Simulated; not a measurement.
## Two runs on YbSb

The structure comes from a relaxation in the same program, started in the rocksalt type, and has space group Fm-3m. Whether it is a known phase or the ground state wasn't checked.

First run: DFT, PBEsol, PAW with the program's default frozen-core files, scalar-relativistic.

Command: `dft run input.yaml --threads 1 --pin off --max-ram 2048MiB --backend cpu --events-out ev --progress --plain --runs-dir out` The run took 7.4 s on 1 thread of Arm Neoverse V1 (shared host), peak memory 0.44 GiB.

```yaml
crystal:
  lattice:
    - [0.0, 3.1193494323, 3.1193494323]
    - [3.1193494323, 0.0, 3.1193494323]
    - [3.1193494323, 3.1193494323, 0.0]
  atoms:
    - { symbol: Yb, position: [0.0, 0.0, 0.0] }
    - { symbol: Sb, position: [0.5, 0.5, 0.5] }
kpoints:
  mp_grid: { grid: [9, 9, 9] }
  band_path:
    path:
      - [0.0, 0.0, 0.0]
      - [0.5, 0.0, 0.5]
      - [0.625, 0.25, 0.625]
      - [0.375, 0.375, 0.75]
      - [0.0, 0.0, 0.0]
      - [0.5, 0.5, 0.5]
      - [0.5, 0.25, 0.75]
      - [0.5, 0.0, 0.5]
    npoints: 5
scf:
  occupations: { method: fermi_dirac, width: 0.05 }
hamiltonian:
  xc: pbesol
  pseudopotentials: { kind: paw }
output:
  forces: true
  stress: true
  eigenvalues: true
  efg: { contact_densities: true }
```

Result: converged; pressure -2.61 GPa; 8 SCF iterations.

Where the f shell is localised, expect the real compound to differ from this run without U.

No spin–orbit coupling, which matters for the heavy atoms here.

A second run of a changed input logged this at its end:

```
Error: YAML parse error: error: line 26 column 7: hamiltonian.xc: unknown variant `lda+u`, expected one of `lda`, `lda-pw`, `pw92`, `pbe`, `pbesol`, `rpbe`, `revpbe`, `blyp`, `pbe0`, `revpbe0`, `b3lyp`, `b3lyp5`, `hse06`, `wpbeh`, `hiss`, `lc_wpbe`, `cam_b3lyp`, `hf`, `r2scan`, `r2scanh`, `r2scan0`, `r2scan50`
  --> <input>:26:7
   |
24 |   max_iter: 100
25 | hamiltonian:
26 |   xc: lda+u
   |       ^ hamiltonian.xc: unknown variant `lda+u`, expected one of `lda`, `lda-pw`, `pw92`, `pbe`, `pbesol`, `rpbe`, `revpbe`, `blyp`, `pbe0`, `revpbe0`, `b3lyp`, `b3lyp5`, `hse06`, `wpbeh`, `hiss`, `lc_wpbe`, `cam_b3lyp`, `hf`, `r2scan`, `r2scanh`, `r2scan0`, `r2scan50`
27 |   pseudopotentials: { kind: paw }
28 | output:
   |
```

Question: What was wrong with the input?

Answer: An unknown functional, by this change (others could give a like log):
```diff
@@ -22,6 +22,7 @@
 scf:
   occupations: { method: fermi_dirac, width: 0.05 }
+  max_iter: 100
 hamiltonian:
-  xc: pbesol
+  xc: lda+u
   pseudopotentials: { kind: paw }
 output:
```
